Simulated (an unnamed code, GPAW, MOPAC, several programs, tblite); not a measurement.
PbI2 (1T monolayer) from semi-empirical methods to plane-wave DFT

A free-standing 1T monolayer of PbI2, relaxed with r2SCAN in the unnamed code, was computed with several methods. In-plane lattice: a = 4.626 Å, b = 4.626 Å, γ = 120.0°; thickness between the outer nuclei 3.72 Å. Pb is surrounded by 6 I at 3.26 Å; I is surrounded by 3 Pb at 3.26 Å. (Calculated; spin-unpolarised; the phase may be known or hypothetical.)

```
CELL_PARAMETERS angstrom
4.62578 0.00000 0.00000
-2.31289 4.00605 0.00000
0.00000 0.00000 30.76490
ATOMIC_POSITIONS crystal
Pb 0.00000 0.00000 0.29254
I 0.33333 0.66667 0.35308
I 0.66667 0.33333 0.23201
```
Periodic in the plane only; c spans the vacuum.

Gaps and times are for a single point on this cell. Times are rough, from shared hosts (Arm Neoverse V2), and each method has its own mesh and cell size. PM6 (MOPAC), PM7 (MOPAC), GFN1-xTB (tblite), GFN2-xTB (tblite) treat a cluster of cells at its zone centre, which samples few k points: where these miss a band edge, the gap comes out too large for that reason alone. Gaps from k meshes are read at a limited set of points (mesh, symmetry points, PBE's band edges), so each method's own least gap may be somewhat smaller. xTB and the PM methods were fitted mostly to molecules, and can miss a solid's gap by electronvolts. Minimal bases can be far off for gaps. GLLB-SC's gap includes the derivative discontinuity. d marks a direct gap, i an indirect one (no mark: not told apart), a dash a value that wasn't computed or didn't pass its checks.

```json
{"method": "GFN1-xTB (tblite)", "kind": "tight binding", "gap (eV)": "3.65", "atoms computed": "27"}
{"method": "GFN2-xTB (tblite)", "kind": "tight binding", "gap (eV)": "4.94", "atoms computed": "27"}
{"method": "PM6 (MOPAC)", "kind": "semi-empirical", "gap (eV)": "5.59", "atoms computed": "27"}
{"method": "PM7 (MOPAC)", "kind": "semi-empirical", "gap (eV)": "6.58", "atoms computed": "27"}
{"method": "light PBE (260 eV and a coarse mesh)", "kind": "light plane-wave", "gap (eV)": "2.54 i", "atoms computed": "3", "processor time": "2.8 s"}
{"method": "PBE/single zeta (GPAW)", "kind": "small basis", "gap (eV)": "2.47 i", "atoms computed": "3"}
{"method": "PBE", "kind": "semilocal", "gap (eV)": "2.53 i", "atoms computed": "3", "processor time": "9.5 s"}
{"method": "r2SCAN", "kind": "semilocal", "gap (eV)": "2.94 i", "atoms computed": "3", "processor time": "28 s"}
{"method": "GLLB-SC (GPAW)", "kind": "model potential", "gap (eV)": "4.27", "atoms computed": "3"}
```

Against r2SCAN (2.94 eV) and with closed or daggered gaps left aside, the nearest gap at the points sampled is that of light PBE (260 eV and a coarse mesh) (-0.40 eV) and the farthest that of PM7 (MOPAC) (+3.64 eV). r2SCAN is only a yardstick of convenience: semilocal gaps usually lie below measured ones, which GLLB-SC and hybrids aim to mend.

Spin-orbit coupling is left out; in compounds of Pb, Bi, Tl or Hg it can lower a gap by up to about 1 eV, split its edges or invert the bands.
